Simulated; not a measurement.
Computed with an electronic-structure code, DFT PBE, scalar-relativistic, plane waves, PAW. Several structures of HfTi2S5 were relaxed, and the powder pattern of one of them was computed from 10° to 70° in 2θ (λ = 1.5406 Å; lines under 1 % are left out).

Cu Kα1 powder pattern (kinematic, no thermal factors).
2θ (°) (relative intensity): 13.36 (11), 20.41 (31), 24.47 (41), 26.90 (14), 29.02 (20), 32.07 (23), 34.00 (19), 39.98 (100), 40.84 (6), 41.51 (48), 43.79 (4), 46.07 (9), 46.68 (8), 48.77 (15), 50.16 (11), 54.70 (11), 55.44 (8), 59.64 (8), 59.70 (4), 60.15 (15), 61.92 (1), 63.72 (7), 63.79 (8), 64.21 (2), 65.92 (3), 67.07 (5), 68.15 (4), 69.81 (5)

Task: Which structure gives it?
A.

Space group P4/mmm (No. 123). a = 4.348 Å, b = 4.348 Å, c = 6.624 Å, α = 90.00°, β = 90.00°, γ = 90.00°
```
atom  site  symmetry       x       y       z
  Hf    1d     4/mmm  0.5000  0.5000  0.5000
  Ti    1a     4/mmm  0.0000  0.0000  0.0000
  Ti    1c     4/mmm  0.5000  0.5000  0.0000
   S    4i      2mm. 0.0000  0.5000  0.7889
   S    1b     4/mmm  0.0000  0.0000  0.5000
```

B.

Space group P3m1 (No. 156). a = 3.525 Å, b = 3.525 Å, c = 16.021 Å, α = 90.00°, β = 90.00°, γ = 120.00°
```json
{"atom": "Hf", "site": "1a", "symmetry": "3m.", "x": "0.0000", "y": "0.0000", "z": "0.9087"}
{"atom": "Ti", "site": "1b", "symmetry": "3m.", "x": "0.3333", "y": "0.6667", "z": "0.4980"}
{"atom": "Ti", "site": "1c", "symmetry": "3m.", "x": "0.6667", "y": "0.3333", "z": "0.0954"}
{"atom": "S", "site": "1c", "symmetry": "3m.", "x": "0.6667", "y": "0.3333", "z": "0.4124"}
{"atom": "S", "site": "1a", "symmetry": "3m.", "x": "0.0000", "y": "0.0000", "z": "0.5840"}
{"atom": "S", "site": "1a", "symmetry": "3m.", "x": "0.0000", "y": "0.0000", "z": "0.1789"}
{"atom": "S", "site": "1c", "symmetry": "3m.", "x": "0.6667", "y": "0.3333", "z": "0.8161"}
{"atom": "S", "site": "1b", "symmetry": "3m.", "x": "0.3333", "y": "0.6667", "z": "0.0065"}
```

C.

Space group P-3m1 (No. 164). a = 3.552 Å, b = 3.552 Å, c = 16.248 Å, α = 90.00°, β = 90.00°, γ = 120.00°
| atom | site | symmetry | x | y | z |
| --- | --- | --- | --- | --- | --- |
| Hf | 1b | -3m. | 0.0000 | 0.0000 | 0.5000 |
| Ti | 2d | 3m. | 0.3333 | 0.6667 | 0.0885 |
| S | 2d | 3m. | 0.3333 | 0.6667 | 0.4082 |
| S | 2d | 3m. | 0.6667 | 0.3333 | 0.1702 |
| S | 1a | -3m. | 0.0000 | 0.0000 | 0.0000 |

Result: A. Its strongest line, at 2θ = 39.98°, has d = λ/(2 sin θ) = 2.253 Å and is the (1 1 2) reflection of the conventional P4/mmm cell with a = 4.348 Å, c = 6.624 Å. The others have their strongest lines at 11.0° (B); 10.9° (C).

The cells needn't be stable.
